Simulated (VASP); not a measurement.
# SnTe (Fm-3m) in VASP: settings compared, part 2 of 2

VASP 6.6.1.

**3. Relaxation of cell and atoms, r2SCAN+D4**

Contents of POSCAR:

```
SnTe
1.0
    0.0000000000      3.1508500000      3.1508500000
    3.1508500000      0.0000000000      3.1508500000
    3.1508500000      3.1508500000      0.0000000000
Sn Te
1 1
Direct
    0.0000000000      0.0000000000      0.0000000000
    0.5000000000      0.5000000000      0.5000000000
```

Contents of INCAR.step1:

```
PREC = Accurate
ENCUT = 550
ISMEAR = 0
SIGMA = 0.01
LREAL = F
LASPH = T
NELM = 120
GGA = PE
ALGO = Normal
EDIFF = 1E-5
LWAVE = T
LCHARG = F
GGA_COMPAT = F
IBRION = 2
ISIF = 3
EDIFFG = -0.005
NELMIN = 4
NSW = 100
```

Contents of INCAR.step2:

```
PREC = Accurate
ENCUT = 550
EDIFF = 1E-7
ISMEAR = 0
SIGMA = 0.01
LREAL = F
LASPH = T
NELM = 120
ALGO = Normal
ISIF = 3
LWAVE = F
LCHARG = F
METAGGA = R2SCAN
LMIXTAU = T
IVDW = 13
VDW_S6 = 1.0
VDW_S8 = 0.6018749
VDW_A1 = 0.51559235
VDW_A2 = 5.77342911
IBRION = 2
NSW = 60
EDIFFG = -0.01
ISTART = 1
GGA_COMPAT = F
NELMIN = 4
```

Contents of KPOINTS:

```
Automatic mesh
0
Gamma
  6 6 6
```

Potentials or basis: VASP PAW PBE potentials, release 64 (Sn_d, Te).

Started as:

```console
> cat potpaw_PBE.64/Sn_d/POTCAR potpaw_PBE.64/Te/POTCAR > POTCAR
> cp INCAR.step1 INCAR
> mpirun -np 1 vasp_std > vasp.out
> cp INCAR.step2 INCAR
> mpirun -np 1 vasp_std > vasp.out
```

OUTCAR:

```text
PREC = Accurate
   ENCUT = 550
   EDIFF = 1E-7
   ISMEAR = 0
   LREAL = F
   LASPH = T
   NELM = 120
   ISIF = 3
   METAGGA = R2SCAN
   IVDW = 13
   IBRION = 2
   NSW = 60
   EDIFFG = -0.01
   ISTART = 1
   NELMIN = 4

 ion  position               nearest neighbor table
   1  0.000  0.000  0.000-   2 3.15   2 3.15   2 3.15   2 3.15   2 3.15   2 3.15
   2  0.500  0.500  0.500-   1 3.15   1 3.15   1 3.15   1 3.15   1 3.15   1 3.15

  LATTYP: Found a face centered cubic cell.
 ALAT       =     6.3017000000

  Lattice vectors:

 A1 = (   0.0000000000,   3.1508500000,   3.1508500000)
 A2 = (   3.1508500000,   0.0000000000,   3.1508500000)
 A3 = (   3.1508500000,   3.1508500000,   0.0000000000)

Analysis of symmetry for initial positions (statically):
=====================================================================
 Subroutine PRICEL returns:
 Original cell was already a primitive cell.

 Routine SETGRP: Setting up the symmetry group for a
 face centered cubic supercell.

 Subroutine GETGRP returns: Found 48 space group operations
 (whereof 48 operations were pure point group operations)
 out of a pool of 48 trial point group operations.

The static configuration has the point symmetry O_h .

Analysis of symmetry for dynamics (positions and initial velocities):
=====================================================================
 Subroutine PRICEL returns:
 Original cell was already a primitive cell.

 Routine SETGRP: Setting up the symmetry group for a
 face centered cubic supercell.

 Subroutine GETGRP returns: Found 48 space group operations
 (whereof 48 operations were pure point group operations)
 out of a pool of 48 trial point group operations.

The dynamic configuration has the point symmetry O_h .

 Subroutine INISYM returns: Found 48 space group operations
 (whereof 48 operations are pure point group operations),
 and found     1 'primitive' translations

----------------------------------------------------------------------------------------

                                     Primitive cell

  volume of cell :      62.5624

[... 93 lines left out ...]
   EFERMI =   0.00;   METHOD = LEGACY
   ISMEAR =     0;   SIGMA  =   0.01  broadening in eV -4-tet -1-fermi 0-gaus
   EFERMI_NEDOS =   21; number of points for ismear=-14 and -15
   IALGO  =     38    algorithm
   IMIX   =      4    mixing-type and parameters
     AMIX     =   0.40;   BMIX     =  1.00
     AMIX_MAG =   1.60;   BMIX_MAG =  1.00
  volume/ion in A,a.u.               =      31.28       211.10
  Fermi-wavevector in a.u.,A,eV,Ry     =   1.119387  2.115336 17.048485  1.253028
  Thomas-Fermi vector in A             =   2.256026
   LORBIT       =      0    0 simple, 1 ext, 2 COOP (PROOUT), +10 PAW based schemes
   METAGGA = R2SCAN    functional components
   LHFCALC =     F    Hartree Fock is set to
   AEXX    =    0.0000 exact exchange contribution
   IVDW    =    13    specifies the selected vdW correction
   LEPSILON=     F    determine dielectric tensor
   LRPA    =     F    only Hartree local field effects (RPA)
 conjugate gradient relaxation of ions
 non-spin polarized calculation
 Gauss-broadening in eV      SIGMA  =   0.01
  energy-cutoff  :      550.00
  volume of cell :       62.56
 maximum number of plane-waves:      1853
 NGX is ok and might be reduce to    36

--------------------------------------- Ionic step        1  -------------------------------------------

 number of electron      19.9999998 magnetization

 Free energy of the ion-electron system (eV)
  ---------------------------------------------------
  ext. energy  EPLUGINS =         0.00000000
  ---------------------------------------------------
  free energy    TOTEN  =       -50.67129246 eV

  energy without entropy =      -50.67127362  energy(sigma->0) =      -50.67128304

 E-fermi :   7.1234     XC(G=0): -10.0676

 val. band max:        7.1079099511   @ k =   0.5000   0.0000   0.0000
 cond. band min:       7.1389344444   @ k =   0.5000   0.0000   0.0000
 fundamental gap:      0.0310244933
 Fermi energy:         7.1234221977

 k-point     1 :       0.0000    0.0000    0.0000
  band No.  band energies     occupation
      1     -15.7460      2.00000
      2     -15.7460      2.00000
      3     -15.7350      2.00000
      4     -15.7350      2.00000
      5     -15.7350      2.00000
      6      -6.4783      2.00000
      7       2.2850      2.00000
      8       4.5327      2.00000
      9       4.5327      2.00000
     10       4.5327      2.00000
     11      10.4575      0.00000
     12      10.4575      0.00000
     13      10.4575      0.00000
     14      11.9832      0.00000
[... 332 lines left out ...]
--------------------------------------- Ionic step        3  -------------------------------------------

 number of electron      20.0000001 magnetization

 Free energy of the ion-electron system (eV)
  ---------------------------------------------------
  ext. energy  EPLUGINS =         0.00000000
  ---------------------------------------------------
  free energy    TOTEN  =       -50.68192364 eV

  energy without entropy =      -50.68192364  energy(sigma->0) =      -50.68192364

 E-fermi :   6.8195     XC(G=0):  -9.9602

 val. band max:        6.7678477771   @ k =   0.5000   0.0000   0.0000
 cond. band min:       6.8685495396   @ k =   0.5000   0.0000   0.0000
 fundamental gap:      0.1007017625
 Fermi energy:         6.8195355029

 k-point     1 :       0.0000    0.0000    0.0000
  band No.  band energies     occupation
      1     -16.0182      2.00000
      2     -16.0182      2.00000
      3     -16.0087      2.00000
      4     -16.0087      2.00000
      5     -16.0087      2.00000
      6      -6.5873      2.00000
      7       1.9072      2.00000
      8       4.3165      2.00000
      9       4.3165      2.00000
     10       4.3165      2.00000
     11      10.1264      0.00000
     12      10.1264      0.00000
     13      10.1264      0.00000
     14      11.7463      0.00000
[... 286 lines left out ...]
  FREE ENERGIE OF THE ION-ELECTRON SYSTEM (eV)
  ---------------------------------------------------
  free  energy   TOTEN  =       -50.9688102867 eV

  energy  without entropy=      -50.9688102867  energy(sigma->0) =      -50.96881029

 reached required accuracy - stopping structural energy minimisation
```

OUTCAR.step1:

```text
PREC = Accurate
   ENCUT = 550
   ISMEAR = 0
   LREAL = F
   LASPH = T
   NELM = 120
   GGA = PE
   EDIFF = 1E-5
   IBRION = 2
   ISIF = 3
   EDIFFG = -0.005
   NELMIN = 4
[... 383 lines left out ...]
      1     -15.5764      2.00000
      2     -15.5764      2.00000
      3     -15.5733      2.00000
      4     -15.5733      2.00000
      5     -15.5733      2.00000
      6      -6.1075      2.00000
      7       1.4380      2.00000
      8       4.3151      2.00000
      9       4.3151      2.00000
     10       4.3151      2.00000
     11       9.5519      0.00000
     12       9.5519      0.00000
     13       9.5519      0.00000
     14      11.1608      0.00000
[... 282 lines left out ...]
  FREE ENERGIE OF THE ION-ELECTRON SYSTEM (eV)
  ---------------------------------------------------
  free  energy   TOTEN  =        -7.5637922718 eV

  energy  without entropy=       -7.5637921274  energy(sigma->0) =       -7.56379220

 reached required accuracy - stopping structural energy minimisation
```

OSZICAR.step1:

```text
N       E                     dE             d eps       ncg     rms          rms(c)
DAV:   1     0.127261180253E+03    0.12726E+03   -0.99719E+03   448   0.171E+03
DAV:   2     0.416599922734E+01   -0.12310E+03   -0.12128E+03   466   0.384E+02
DAV:   3    -0.727808021279E+01   -0.11444E+02   -0.10778E+02   574   0.993E+01
DAV:   4    -0.758107932157E+01   -0.30300E+00   -0.30290E+00   530   0.182E+01
[... 72 lines left out ...]
       N       E                     dE             d eps       ncg     rms          rms(c)
DAV:   1    -0.756379350036E+01   -0.20681E-05   -0.28432E-05   352   0.869E-02    0.617E-03
DAV:   2    -0.756379270472E+01    0.79565E-06   -0.18100E-06   224   0.239E-02    0.276E-03
DAV:   3    -0.756379238498E+01    0.31974E-06   -0.79617E-07   224   0.137E-02    0.452E-04
DAV:   4    -0.756379227185E+01    0.11313E-06   -0.75578E-08   224   0.359E-03
  12 F= -.75637923E+01 E0= -.75637922E+01  d E =-.183131E-05
```

Wall time 4.5 min (1 thread of Intel Xeon 8481C, shared host); peak memory 0.23 GiB.

What came out:

```yaml
Free_energy: -50.9688 eV
Relaxed_volume: 31.99 Å³/atom
Relaxed_cell: a = 4.489 Å, b = 4.489 Å, c = 4.489 Å, α = 60.00°, β = 60.00°, γ = 60.00°
Space_group_after_relaxing_to_0.1_Å: Fm-3m (No. 225)
Energy_gained_by_relaxing: 2.4 meV/atom
Ionic_steps: 3
Pressure_after_relaxing: 0.0 GPa
Band_gap_on_the_k_mesh: 0.10 eV
Dispersion_energy_per_atom: -0.143 eV
```

Step by step:
```tsv
step	energy change (eV)	largest force (eV/Å)	pressure (GPa)	volume (Å³)
1	0.0000	0.0000	1.11	62.56
2	-0.0040	0.0000	-0.40	64.55
3	-0.0048	0.0000	0.01	63.97
```

Final structure:
```
CELL_PARAMETERS angstrom
0.00000 3.17438 3.17438
3.17438 0.00000 3.17438
3.17438 3.17438 0.00000
ATOMIC_POSITIONS crystal
Sn 0.00000 0.00000 0.00000
Te 0.50000 0.50000 0.50000
```

Levels at points of the mesh, in eV from the valence-band top:
| k point | band 7 | band 8 | band 9 | band 10 | band 11 | band 12 | band 13 | band 14 |
| --- | --- | --- | --- | --- | --- | --- | --- | --- |
| (0.00, 0.00, 0.00) | -4.86 | -2.45 | -2.45 | -2.45 | 3.36 | 3.36 | 3.36 | 4.98 |
| (0.50, 0.00, 0.00) | -8.71 | -2.09 | -2.09 | 0.00 | 0.10 | 0.28 | 0.28 | 8.13 |
| (0.50, 0.50, 0.00) | -6.78 | -5.85 | -4.04 | -4.04 | 2.38 | 4.97 | 4.97 | 6.51 |

Caveat: semilocal functionals underestimate gaps, and a narrow one can read as zero; the PAW data sets were made with another functional, which shifts forces and pressure a little; spin-orbit coupling is left out, which moves the levels of the heavy elements. A k mesh can miss the band edges.

**4. How close it comes**

Step 2. Measured gap of SnTe: 0.18 eV (direct; 300 K; a printed reference work, textbook). This calculation gives 0.10 eV (-0.08 eV). Spin-orbit coupling on Sn, Te is left out. The value is that of PBE+D4 on a finite k mesh, which can miss the band edges, without temperature or zero-point motion. Semilocal functionals fall short of measured gaps as a rule.
